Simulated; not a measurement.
Level of theory: DFT PBE, scalar-relativistic, plane waves, PAW. Plane waves to 420 eV, an 8×8×4 mesh through Γ for the 8-atom cell and 0.02 eV Gaussian smearing; no spin polarisation.

The zero of energy is the elements' standard structures at the same level; no fitted shifts are applied.

Problem. Propose a candidate for a tetragonal narrow-gap semiconductor with formula Cd₄Te₃Se, with a gap near 0.5 eV, a formation energy near −0.50 eV/atom and about 35 Å³ per atom, in a cell of 8 atoms.

Solution. Cd₄Te₃Se, space group P-4m2 (No. 115). Cd on its first site is surrounded by 4 Te at 2.85–2.86 Å; Cd on its second site is surrounded by 2 Se at 2.73 Å and 2 Te at 2.85 Å; around Te on a site of symmetry 2mm lie 4 Cd at 2.85 Å; around Se lie 4 Cd at 2.73 Å; 1 more site not described.

Space group P-4m2 (No. 115). a = 4.611 Å, b = 4.611 Å, c = 12.992 Å, α = 90.00°, β = 90.00°, γ = 90.00°
```json
{"atom": "Cd", "site": "2g", "symmetry": "2mm.", "x": "0.5000", "y": "0.0000", "z": "0.6297"}
{"atom": "Cd", "site": "2g", "symmetry": "2mm.", "x": "0.0000", "y": "0.5000", "z": "0.8882"}
{"atom": "Te", "site": "2f", "symmetry": "2mm.", "x": "0.5000", "y": "0.5000", "z": "0.2409"}
{"atom": "Te", "site": "1d", "symmetry": "-4m2", "x": "0.0000", "y": "0.0000", "z": "0.5000"}
{"atom": "Se", "site": "1a", "symmetry": "-4m2", "x": "0.0000", "y": "0.0000", "z": "0.0000"}
```

| Property | Result |
| --- | --- |
| Volume per atom | 34.53 Å³ |
| Density | 5.48 g/cm³ |
| Formation energy | −0.498 eV/atom |
| Gap on the 8×8×4 mesh of the 8-atom cell | 0.48 eV |

The cell was found from a structure generator's guess, not taken from experiment. Other answers may fit too; this one was computed.

Spin–orbit coupling, which can matter for Te, is left out. Kohn–Sham gaps at this level usually fall short of measured ones. The missing spin–orbit coupling can work the other way here. The reference forms of Se and Te are held partly by dispersion forces, which this level lacks. A later test with randomly moved atoms came back to the same energy, though modes that don't fit the test's cell weren't probed.

Wall time of the runs with 8 atoms in the input, where recorded: PBE single point, 9.1 s; PBE cell relaxation, 1.8 min. They ran on 4 threads of Arm Neoverse N1. Launch command: `dft run input.yaml --threads 4 --pin off --max-ram 8192MiB --backend cpu --events-out ev --progress --plain --runs-dir out`. Each time covers all that its run computed. The hosts were shared, and the program was a development build.
